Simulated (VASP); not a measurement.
**GaSb (an interface model): single point with PBE**

GaSb (an interface model):

```
Ga Sb
1.0
     4.39420    0.00000    0.00000
    -2.19710    3.80549    0.00000
     0.00000    0.00000   28.70277
Ga Sb
8 8
Direct
  0.00000 0.00000 0.00000
  0.33333 0.66667 0.12500
  0.66667 0.33333 0.25000
  0.00000 0.00000 0.37500
  0.33333 0.66667 0.50000
  0.66667 0.33333 0.62500
  0.00000 0.00000 0.75000
  0.33333 0.66667 0.87500
  0.00000 0.00000 0.09375
  0.33333 0.66667 0.21875
  0.66667 0.33333 0.34375
  0.00000 0.00000 0.46875
  0.33333 0.66667 0.59375
  0.66667 0.33333 0.71875
  0.00000 0.00000 0.84375
  0.33333 0.66667 0.96875
```

The cell was built by a generator and needn't be a form met in nature.

```json
{
  "Program": "VASP 6.6.1",
  "Task": "single point",
  "Functional": "PBE",
  "Potentials or basis": "VASP PAW PBE potentials, release 64 (Ga_d, Sb)",
  "Cutoff": "520 eV",
  "k mesh": "6 × 6 × 1",
  "Occupations": "gaussian, width 0.03 eV",
  "Spin": "no spin polarisation",
  "Dipole correction": "no",
  "Further INCAR settings": "LREAL = Auto; ALGO = Fast; EDIFF = 1e-07; NBANDS = 86"
}
```

```
Pressure               : 0.1 GPa
Largest force          : 0.052 eV/Å
Band gap on the k mesh : none (metal or under the smearing width)
```

Forces on the atoms (eV/Å):
```
Ga   0.000  0.000 -0.016
Ga   0.000  0.000  0.037
Ga   0.000  0.000  0.000
Ga   0.000  0.000 -0.006
Ga   0.000  0.000 -0.007
Ga   0.000  0.000 -0.002
Ga   0.000  0.000  0.002
Ga   0.000  0.000 -0.052
Sb   0.000  0.000  0.048
Sb   0.000  0.000 -0.009
Sb   0.000  0.000 -0.001
Sb   0.000  0.000  0.006
Sb   0.000  0.000  0.007
Sb   0.000  0.000  0.001
Sb   0.000  0.000 -0.034
Sb   0.000  0.000  0.026
```

Levels at points of the mesh, in eV from the Fermi level:
| k point | band 68 | band 69 | band 70 | band 71 | band 72 | band 73 | band 74 | band 75 | band 76 | band 77 |
| --- | --- | --- | --- | --- | --- | --- | --- | --- | --- | --- |
| (0.00, 0.00, 0.00) | -0.25 | -0.23 | -0.23 | -0.04 | 0.00 | 0.00 | 0.16 | 0.35 | 0.39 | 0.68 |
| (0.50, 0.00, 0.00) | -1.72 | -1.37 | -1.37 | -1.36 | -1.10 | 0.55 | 0.81 | 0.83 | 1.09 | 1.20 |

It took 5 min on 1 thread of Intel(R) Xeon(R) 6975P-C (Granite Rapids), on a shared host, peak memory 0.69 GiB.

The run has no spin-orbit coupling, so splittings on Sb are missing.
